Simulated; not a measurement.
ZnBr2: computed properties

Computed with DFT PBE, scalar-relativistic, plane waves, PAW.

Cutoff 420 eV; k points 4×4×4 on the computed 12-atom cell (Γ-centred); Gaussian smearing, width 0.02 eV; no spin polarisation.

The structure is relaxed at this level of theory with its symmetry kept, and needn't be the ground state of this composition.

```cif
data_structure
_symmetry_space_group_name_H-M 'P2_1'
_symmetry_Int_Tables_number 4
_cell_length_a 7.8177
_cell_length_b 6.6182
_cell_length_c 7.8572
_cell_angle_alpha 90.000
_cell_angle_beta 98.969
_cell_angle_gamma 90.000
_cell_volume 401.55
loop_
_atom_site_label
_atom_site_type_symbol
_atom_site_symmetry_multiplicity
_atom_site_Wyckoff_symbol
_atom_site_fract_x
_atom_site_fract_y
_atom_site_fract_z
_atom_site_occupancy
Zn1 Zn 2 a 0.35916 0.27229 0.05473 1
Zn2 Zn 2 a 0.04341 0.97410 0.34832 1
Br1 Br 2 a 0.60217 0.50838 0.15024 1
Br2 Br 2 a 0.32905 0.12199 0.33536 1
Br3 Br 2 a 0.11771 0.49622 0.94463 1
Br4 Br 2 a 0.88257 0.12712 0.55696 1
```

Question: Formation energy from the elements' standard states (uncorrected)?

Answer: -0.884 eV/atom.

Question: Kohn–Sham band gap?

Answer: 3.09 eV, direct at Γ.

Question: Orbital (Löwdin) character of the top 1 eV of the valence band?

Answer: Br 4p 96 %.

Question: Orbital (Löwdin) character of the lowest 1 eV of the conduction band?

Answer: Zn 4s 57 %, Br 4p 29 %, Br 4s 9 %, unprojected 6 %.

Question: Electron masses at the edge by direction of the standard setting (m_e; one valley, along these axes only; no spin-orbit coupling)?

Answer: x: 0.41; y: 0.40; z: 0.36.

Question: Hole masses at the edge by direction of the standard setting (m_e; one valley, along these axes only; no spin-orbit coupling)?

Answer: x: 2.7; y: 0.62; z: 4.1.

The cell was found from a structure generator's guess, not taken from experiment. Kohn–Sham gaps at this level usually fall short of measured ones. Löwdin shares on free-atom orbitals overweight diffuse shells in the empty bands.

Wall time of the runs with 12 atoms in the input, where recorded: PBE cell relaxation, 46 s; PBE single point, 2.8 min. They ran on 4 threads of Arm Neoverse V2. Launch command: `dft run input.yaml --threads 4 --pin off --max-ram 8192MiB --backend cpu --events-out ev --progress --plain --runs-dir out`. This isn't a like-for-like benchmark. The hosts were shared, so the times are rough. The program was a development build.
